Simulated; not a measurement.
Bi started on a Ba site and an O vacancy, 5.12 Å apart on the ideal sites in cubic perovskite BaZrO3, 39 atoms, charge 0

These are results of DFT, PBEsol, PAW, plane waves, not measurements.

Command:

```sh
dft run in.yaml --threads 7 --pin off --max-ram 13300MiB --runs-dir r --events-out ev --progress --plain
```

The input less its lattice and atoms (starting moments on atoms near the defect: 1 μB in all):

```yaml
crystal:
  symmetry: { detect: false }
kpoints:
  mp_grid: { grid: [1, 1, 1], shift: [0.25, 0.25, 0.25] }
hamiltonian:
  xc: pbesol
magnetization:
  spin_polarized: true
scf:
  occupations: { method: fermi_dirac, width: 0.01 }
relax:
  f_tol: 0.03
  max_steps: 80
  escape_saddle: false
  adjacent_minimum: "off"
output:
  forces: true
  eigenvalues: true
  populations: true
```

Start:

```
Ba Bi Zr O
1.0
     8.36196    0.00000    0.00000
     0.00000    8.36196    0.00000
     0.00000    0.00000    8.36196
Ba Bi Zr O
7 1 8 23
Direct
  0.99927 0.99860 0.00090
  0.99987 0.99733 0.49518
  0.00613 0.50304 0.00011
  0.00034 0.49931 0.49928
  0.49421 0.99846 0.00126
  0.50072 0.00148 0.49934
  0.49924 0.49895 0.00058
  0.49827 0.50506 0.49302
  0.25087 0.25125 0.25007
  0.24977 0.25002 0.74606
  0.25212 0.74747 0.24930
  0.25020 0.74866 0.75220
  0.75026 0.25098 0.24915
  0.74657 0.24332 0.74847
  0.74802 0.74904 0.25391
  0.75425 0.75057 0.74987
  0.24613 0.24931 0.49709
  0.24918 0.75212 0.99811
  0.24711 0.74899 0.49591
  0.74935 0.25250 0.00015
  0.75118 0.25294 0.50213
  0.74712 0.75123 0.99736
  0.75429 0.75261 0.50191
  0.99710 0.25168 0.25246
  0.99791 0.24992 0.74967
  0.00022 0.75224 0.24666
  0.00005 0.74991 0.74802
  0.49902 0.25155 0.25480
  0.49910 0.24873 0.75128
  0.50245 0.74917 0.25042
  0.50271 0.74900 0.74730
  0.24974 0.00246 0.25170
  0.24885 0.99340 0.75163
  0.24940 0.50167 0.24847
  0.24796 0.50360 0.75105
  0.75194 0.00101 0.24767
  0.75216 0.99873 0.75339
  0.75006 0.50526 0.24831
  0.75455 0.49819 0.74790
```

Steps:

```csv
step,energy less the first (eV),largest force component (eV/Å)
start,0.000,1.476
1,-0.453,1.056
2,-0.839,0.806
3,-1.066,0.573
4,-1.187,0.354
5,-1.284,0.323
6,-1.369,0.448
7,-1.431,0.396
8,-1.526,0.529
9,-1.583,0.559
10,-1.619,0.174
11,-1.631,0.137
12,-1.643,0.180
13,-1.649,0.061
14,-1.653,0.064
15,-1.656,0.088
16,-1.662,0.131
17,-1.669,0.132
18,-1.707,0.135
19,-1.713,0.129
20,-1.719,0.160
21,-1.723,0.154
22,-1.723,0.165
23,-1.728,0.022
24,-1.728,0.021
```

A structure on the way, about -0.84 eV from the start:

```xyz
39
Lattice="8.3620 0.0000 0.0000 0.0000 8.3620 0.0000 0.0000 0.0000 8.3620" Properties=species:S:1:pos:R:3 pbc="T T T"
Ba    8.3063    8.3134    8.3575
Ba    8.3596    8.3402    4.1651
Ba    8.2753    4.2252    8.3442
Ba    8.3174    4.1851    4.2104
Ba    4.2502    8.2840    8.3393
Ba    4.1861    8.3419    4.1728
Ba    4.2813    4.2352    8.3185
Bi    4.1946    4.2178    4.1803
Zr    2.1056    2.0952    2.1506
Zr    2.0786    2.0852    6.2221
Zr    2.0907    6.2455    2.0831
Zr    2.0975    6.2615    6.2876
Zr    6.2761    2.0925    2.0718
Zr    6.2548    2.0977    6.2714
Zr    6.2677    6.2661    2.1028
Zr    6.2768    6.2700    6.2477
O     1.9508    1.9595    4.1923
O     2.1026    6.2884    8.3537
O     2.1230    6.2402    4.1639
O     6.2619    2.1187    0.0069
O     6.2376    2.1282    4.1811
O     6.2533    6.2763    8.3406
O     6.3915    6.4100    4.1592
O     0.0050    2.0965    2.0670
O     0.0146    2.0851    6.3178
O     0.0061    6.2980    2.0613
O     0.0012    6.2677    6.2681
O     4.1658    2.0807    2.0370
O     4.1483    2.0421    6.3771
O     4.1785    6.3293    2.0577
O     4.1746    6.2935    6.2630
O     2.1012    0.0179    2.0599
O     2.0983    0.0007    6.2929
O     2.0473    4.1675    1.9640
O     2.0533    4.1582    6.3667
O     6.2752    0.0147    2.0733
O     6.2695    0.0207    6.2860
O     6.3067    4.1913    2.0579
O     6.3446    4.1884    6.3407
```

End:

```
Ba Bi Zr O
1.0
     8.36196    0.00000    0.00000
     0.00000    8.36196    0.00000
     0.00000    0.00000    8.36196
Ba Bi Zr O
7 1 8 23
Direct
  0.99556 0.00118 0.99816
  0.99004 0.99128 0.49828
  0.99612 0.50250 0.99880
  0.98009 0.51206 0.49879
  0.51085 0.99796 0.99830
  0.51358 0.98698 0.49839
  0.50863 0.50035 0.99952
  0.47190 0.49352 0.50083
  0.25730 0.26460 0.28261
  0.25334 0.26082 0.71689
  0.25276 0.75321 0.24448
  0.25258 0.75220 0.75372
  0.75494 0.25087 0.24515
  0.75334 0.25084 0.75295
  0.74981 0.74821 0.24889
  0.74825 0.74690 0.74780
  0.15804 0.24055 0.50017
  0.23801 0.77371 0.99940
  0.27866 0.70673 0.49980
  0.74193 0.25091 0.99951
  0.75260 0.24856 0.49996
  0.76863 0.75535 0.99961
  0.75276 0.76926 0.49929
  0.00593 0.25003 0.21713
  0.00766 0.24895 0.78738
  0.00551 0.74859 0.26691
  0.00543 0.75094 0.73275
  0.49527 0.23968 0.22453
  0.49559 0.24299 0.77294
  0.50298 0.75984 0.22955
  0.50304 0.76169 0.77383
  0.25457 0.00189 0.26826
  0.25507 0.00332 0.73259
  0.24830 0.49427 0.20163
  0.24868 0.49525 0.79190
  0.75537 0.00094 0.24669
  0.75503 0.00144 0.75292
  0.76238 0.50070 0.24270
  0.76721 0.50072 0.75905
```

The calculation finished and met its thresholds.

Time: 3.3 min of wall time on 7 threads of a Neoverse-V2 processor, on a host shared with other runs; peak host memory 1.8 GiB.

(1) How much energy did the relaxation gain, and which atom moved most?

The moment started at 1 μB and ended at 1.0 μB; no other spin state is shown. The one k point has no symmetry partners, which can distort the end along one axis.

## Answers

(1) 1.73 eV in 24 steps, from a start with small random displacements (the gain also holds any tilting of the ideal host); atom 17 (O) moved 0.74 Å, the median atom 0.14 Å (drift of the whole cell removed).
